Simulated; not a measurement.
The elements of this relaxed trial crystal are hidden behind letters.

```
lattice vectors (Å)
   3.6808    0.0000    0.0000
   0.0000    3.6808    0.0000
   0.0000    0.0000    3.0806
fractional positions
X 0.0000 0.0000 0.0000
Z 0.5000 0.5000 0.0000
```

All numbers below come from DFT PBE, scalar-relativistic, plane waves, PAW. Settings of the last relaxation (2-atom cell): 420 eV, 16×16×18 k points, Gaussian smearing of 0.10 eV, no spin polarisation.

| Item | Value |
| --- | --- |
| Space group | P4/mmm (No. 123) |
| Conventional cell | a = 3.681 Å, c = 3.081 Å |
| Volume per atom | 20.87 Å³ |
| Density | 4.86 g/cm³ |
| Energy over the elements | −0.51 eV/atom |
| Gap on the 16×16×18 mesh of the 2-atom cell | 0 eV (a metal) |

Energies are uncorrected and count from the elements' standard states at the same level.

Question: X is a d-block element of period 5 and Z is a p-block element of period 3. Which elements are they?

Answer: X = Zr, Z = P, so the formula is ZrP. Density times volume gives a mean mass of 4.86 × 20.87/1.6605 = 61.1 u per atom, and this set has 61.1 u. Among the elements that the hints allow, noble gases aside, only these give it. Zr has 4 P at 2.60 Å and 2 Zr at 3.08 Å; P is surrounded by 4 Zr at 2.60 Å and 2 P at 3.08 Å.

A structure relaxed within its symmetry needn't be a true minimum.

Wall time of the runs with 2 to 4 atoms in the input, where recorded: PBE single point (2 runs), 2.7 to 3.7 s each; PBE cell relaxation (3 runs), 5.3 to 45 s each. They ran on one thread of Intel Xeon 6975P-C (Granite Rapids). Each time covers all that its run computed. The hosts were shared with other jobs. The program was a development build.
